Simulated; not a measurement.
Theory: DFT PBE, scalar-relativistic, plane waves, PAW. The screen uses 420 eV, coarse Γ-centred meshes (up to 0.6 Å⁻¹ on the start cell), Gaussian smearing of 0.2 eV, tolerances of 0.08 eV/Å and 0.8 GPa and 16 steps at most, with the symmetry of each start kept. No spin polarisation. Energies are free energies per atom, good to about 0.1 eV/atom between metallic cells, end volumes are rough, and groups of ends are read at 0.1 Å.

Two trial cells of TiAl3, not yet relaxed:

A.

```yaml
crystal:
  lattice:
    - [6.08526, 0.00000, 0.00000]
    - [0.00000, 6.08526, 0.00000]
    - [0.00000, 0.00000, 4.06730]
  atoms:
    - { symbol: Ti, position: [0.50000, 0.00000, 0.18469] }
    - { symbol: Ti, position: [0.00000, 0.50000, 0.81531] }
    - { symbol: Al, position: [0.25000, 0.75000, 0.00000] }
    - { symbol: Al, position: [0.75000, 0.25000, 0.00000] }
    - { symbol: Al, position: [0.75000, 0.75000, 0.00000] }
    - { symbol: Al, position: [0.25000, 0.25000, 0.00000] }
    - { symbol: Al, position: [0.00000, 0.00000, 0.00000] }
    - { symbol: Al, position: [0.50000, 0.50000, 0.00000] }
```

B.

```yaml
crystal:
  lattice:
    - [5.24826, 0.00000, 0.00000]
    - [0.00000, 5.24826, 0.00000]
    - [0.00000, 0.00000, 5.24826]
  atoms:
    - { symbol: Ti, position: [0.00000, 0.00000, 0.00000] }
    - { symbol: Ti, position: [0.50000, 0.50000, 0.50000] }
    - { symbol: Al, position: [0.25000, 0.50000, 0.00000] }
    - { symbol: Al, position: [0.75000, 0.50000, 0.00000] }
    - { symbol: Al, position: [0.00000, 0.25000, 0.50000] }
    - { symbol: Al, position: [0.00000, 0.75000, 0.50000] }
    - { symbol: Al, position: [0.50000, 0.00000, 0.25000] }
    - { symbol: Al, position: [0.50000, 0.00000, 0.75000] }
```

Task: Which is lower as given, and which after relaxing?

Result: As given, B is lower by 1.98 eV/atom. Relaxed, B is lower by 0.29 eV/atom, so the order holds. A goes from P4/nmm at 18.8 Å³/atom to P4/mmm at 18.4 Å³/atom and gains 1.73 eV/atom. B goes from Pm-3n at 18.1 Å³/atom to Pm-3n at 16.9 Å³/atom and gains 0.03 eV/atom. The closest pair in A goes from Al–Al at 2.15 Å to Al–Al at 2.61 Å. The closest pair in B goes from Al–Al at 2.62 Å to Al–Al at 2.56 Å. At the end: counting all near atoms (those within 1.25 times the shortest distance at each site; a plus sign parts nearer from farther groups; a slash parts the counts of unlike sites), A has Ti 10, Al 6/8 and B has Ti 12, Al 2+12. The lowest end among all the guesses of this search lies 0.28 eV/atom under the better of the two.

Of two of the runs behind this (PBE cell relaxation; inputs of 8 atoms), the shorter took 5.8 s of wall time and the longer 50 s, on one thread of Arm Neoverse V2. Launch command: `dft run input.yaml --threads 1 --pin off --max-ram 2560MiB --backend cpu --events-out ev --progress --plain --runs-dir out`. The hosts were shared with other jobs. The program was a development build.
